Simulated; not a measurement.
input.yaml

```yaml
crystal:
  lattice:
    - [2.7976948577, 0.0, 0.0]
    - [-1.3988474289, 2.4228748188, 0.0]
    - [0.0, 0.0, 9.2534266174]
  atoms:
    - { symbol: Pd, position: [0.0, 0.0, 1.0], spin: 0.5 }
    - { symbol: Pd, position: [0.0, 0.0, 0.5], spin: 0.5 }
    - { symbol: Pd, position: [0.3333333333, 0.6666666667, 0.25], spin: -0.5 }
    - { symbol: Pd, position: [0.6666666667, 0.3333333333, 0.75], spin: -0.5 }
hamiltonian:
  xc: revpbe
  pseudopotentials:
    kind: paw
    paw:
      Pd: "pseudopotentials/Pd.paw"
basis:
  ecutwfc: 420
  fft_grid_basis: typed
kpoints:
  mp_grid: { grid: [17, 17, 5], shift: [0, 0, 0] }
magnetization:
  spin_polarized: true
scf:
  occupations: { method: fermi_dirac, width: 0.05 }
output:
  write_density: true
  write_potential: true
  elf: true
  volumetric_format: npy
```

Terminal output

```
Engine: dft, aarch64-unknown-linux-gnu
Pseudopotentials: kind: paw
Pseudopotential: Pd, paw, valence charge 18, recommended cutoff 420 eV (normal) 
Functional definition: revPBE
  parameter kappa = 1.245
  parameter beta = 0.06672455060314922
  exchange = pbe_x(kappa = kappa, mu = beta*pi^2/3)
  correlation = pbe_c(beta = beta)
Crystal: 4 atoms, lattice volume = 62.724 Å³
Basis set: ecut = 420 eV, 1243 PW (Γ)
Bands: 45, of which v1, the nominal top of the filled ones, is band 36 counted from 1 (35 counted from 0)
Symmetry: 24 space group operations
Space group: P63/mmc (ITA 194), of the structure as read, at distance tolerance 4.0e-5 Å
Magnetic group: BNS 194.263 (UNI 1493), of the structure as read, at distance tolerance 4.0e-5 Å
k-points: 99 of 1445
Non-local potential: Pd, projectors of the file, l = 0: 2, l = 1: 2, l = 2: 2, l = 3: 1
PAW form: soft (Blöchl's): semilocal exchange-correlation on the pseudo side does not see the compensation charge
PAW frozen core: Pd, regenerated for the run's functional, and the local potential with it (the file was generated under x = pbe(κ = 0.804, μ = 0.2195149727645171), c = pbe(β = 0.06672455060314922))
PAW one-centre angular grid: Pd, 590 points (default); XC on 64 Gauss nodes
Initial density: superposition of atomic densities (chi_scale 0.1, normalization cell)
Starting moments: Σ|m| = 2 μB on 4 of 4 sites
Starting magnetic order: compensated ferrimagnet; no operation exchanges its spin sublattices
Initial wavefunctions: pseudopotential atomic-orbital guess
Functional: x = revpbe(κ = 1.245, μ = 0.2195149727645171), c = pbe(β = 0.06672455060314922)
SCF iter   1: F=—  HF=-27916.641767 eV  |F-HF|=—  |Δ(HF+E_count)|=         —  Δρ=7.58e-2 (↑7.55e-2 ↓7.58e-2)  dr2=1.36e1  dr2_m=2.65e-1  M=-0.007 μB ∫|m|=0.810 μB  β_m=0.30  ethr=3.10e-3  ⟨swp⟩=6.1  Hψ=32940  notcnv=0  defer=92
spin=Collinear: Kerker preconditioning applied to the charge; magnetization (m = ρ↑ − ρ↓) channel mixes plain (no charge-response kernel on spin).
SCF iter   2: F=—  HF=-27914.362412 eV  |F-HF|=—  |Δ(HF+E_count)|=    2.28e0  Δρ=4.53e-2 (↑4.53e-2 ↓4.53e-2)  dr2=4.60e0  dr2_m=1.62e-1  M=0.002 μB ∫|m|=0.701 μB  β_m=0.30  ethr=3.10e-3  ⟨swp⟩=2.0  Hψ=15226  notcnv=0  defer=450
SCF iter   3: F=—  HF=-27913.293578 eV  |F-HF|=—  |Δ(HF+E_count)|=    1.07e0  Δρ=1.97e-2 (↑1.92e-2 ↓1.97e-2)  dr2=2.12e-1  dr2_m=1.00e-1  M=0.000 μB ∫|m|=0.608 μB  β_m=0.30  ethr=3.10e-3  ⟨swp⟩=2.4  Hψ=14356  notcnv=0  defer=450
SCF iter   4: F=—  HF=-27913.322784 eV  |F-HF|=—  |Δ(HF+E_count)|=   2.92e-2  Δρ=1.25e-2 (↑1.25e-2 ↓9.76e-3)  dr2=2.64e-2  dr2_m=6.61e-2  M=0.026 μB ∫|m|=0.526 μB  β_m=0.30  ethr=2.94e-4  ⟨swp⟩=2.0  Hψ=18069  notcnv=0  defer=546
...
SCF converged after 32 iterations
Magnetization: 1.4824 μB (36.7412 up, 35.2588 down)
Absolute magnetization: 1.5851 μB (∫|ρ↑−ρ↓|, with the PAW one-centre terms)
Spin contamination: 0.0050 ħ² per cell (⟨S²⟩ above its minimum at these occupations)
Per-site moments (μB) at R_I (Å): [(0.37851866982510424, 1.15404912879999), (0.37851866982510396, 1.15404912879999), (0.3856653192548437, 1.15404912879999), (0.3856653192548437, 1.15404912879999)]
Free energy (F): -27913.369015 eV
Harris-Foulkes:  -27913.369015 eV  (|F-HF|=1.24e-10)
Internal energy: -27913.305988 eV  (E = F + TS)
E sigma→0 (E₀):  -27913.337501 eV
Entropy (-TS):   -0.063026 eV (-15.757 meV/atom)
Fermi energy:    18.346726 eV
--- Per-component energies (eV) ---
  E_band       = -637.913571
  E_kinetic    = 2051.575177
  E_local      = -7340.086373  (includes V_loc(G=0)·N_el)
  E_nonlocal   = 866.963003
  E_hartree    = 2972.030968
  E_xc         = -673.717400
  E_vxc        = -844.135735  (∫ρ·V_xc dr)
  E_paw        = -15022.843779  (= ΣΔE_a)
  E_vpaw       = -1316.292018  (= ΣTr[D̂ρ^β])
  E_aug_tail   = 0.000827  (compensation charges beyond the density's cutoff)
  E_ewald      = -10766.915765
  E_core_change = -0.312647  (= ΣΔE_core)
  E_smearing   = -0.063026  (= −TS)
  E_closure    = 0.000000  (closes the sum)
  Σ components = -27913.369015   (vs F -27913.369015, Δ=0.00e0)
--- Band table (eV; the first three rows and the last of 198) ---
  k-point 0 ↑: bands = ["-65.7755", "-65.7642", "-65.7428", "-65.7314", "-31.6237", "-31.4852", "-31.4478", "-31.3787", "-31.3787", "-31.3622", "-31.3622", "-31.3495", "-31.3495", "-31.3329", "-31.3329", "-31.3067", "11.6488", "13.2094", "13.2179", "13.3801", "15.5272", "15.5844", "15.5914", "15.5914", "15.6122", "15.6122", "15.6246", "15.8563", "15.8563", "15.9183", "15.9183", "16.8317", "16.8317", "17.2389", "17.2389", "17.5410", "17.5410", "18.0516", "18.0516", "19.3791", "24.9063", "31.9499", "32.0628", "35.1068", "35.1743"]
  k-point 1 ↑: bands = ["-65.7747", "-65.7658", "-65.7412", "-65.7323", "-31.6162", "-31.5185", "-31.4142", "-31.3777", "-31.3777", "-31.3651", "-31.3651", "-31.3465", "-31.3465", "-31.3339", "-31.3339", "-31.3144", "11.7337", "12.8162", "13.3957", "13.4247", "15.3859", "15.5029", "15.6091", "15.6091", "15.6328", "15.6328", "15.8295", "15.8295", "15.8873", "15.8873", "16.1625", "16.8704", "16.8704", "17.1857", "17.1857", "17.6132", "17.6132", "18.0130", "18.0130", "18.9601", "25.4519", "30.2142", "33.5879", "35.1806", "35.2909"]
  k-point 2 ↑: bands = ["-65.7724", "-65.7691", "-65.7379", "-65.7346", "-31.5944", "-31.5604", "-31.3747", "-31.3747", "-31.3716", "-31.3702", "-31.3702", "-31.3414", "-31.3414", "-31.3369", "-31.3369", "-31.3369", "11.9807", "12.3629", "13.4342", "13.4657", "15.3768", "15.4408", "15.6546", "15.6546", "15.6759", "15.6759", "15.7817", "15.7817", "15.8164", "15.8164", "16.9656", "16.9656", "17.0246", "17.0805", "17.0805", "17.7591", "17.7591", "17.9066", "17.9066", "18.0348", "26.7597", "28.4173", "34.6705", "35.3203", "35.3973"]
  k-point 98 ↓: bands = ["-65.4163", "-65.4162", "-65.4002", "-65.4001", "-31.2676", "-31.2657", "-31.2512", "-31.2434", "-31.2147", "-31.2058", "-31.1964", "-31.1830", "-31.0988", "-31.0958", "-31.0817", "-31.0703", "14.3943", "14.4120", "14.7564", "14.7927", "14.9770", "15.0281", "15.1856", "15.2684", "15.8171", "15.8428", "15.8832", "15.9828", "16.7746", "16.8212", "17.3078", "17.3605", "18.1136", "18.2047", "18.3406", "18.3665", "23.8809", "23.9744", "24.5008", "24.5306", "25.5815", "25.9674", "27.6436", "27.7034", "28.7682"]
```

Launched by

```sh
dft run input.yaml --threads 2 --pin off --max-ram 5120MiB --backend cpu --events-out ev --progress --plain --runs-dir out
```

On 2 threads of Arm Neoverse V1 (shared host) this took about 59 s of wall time and 120 s of CPU time.
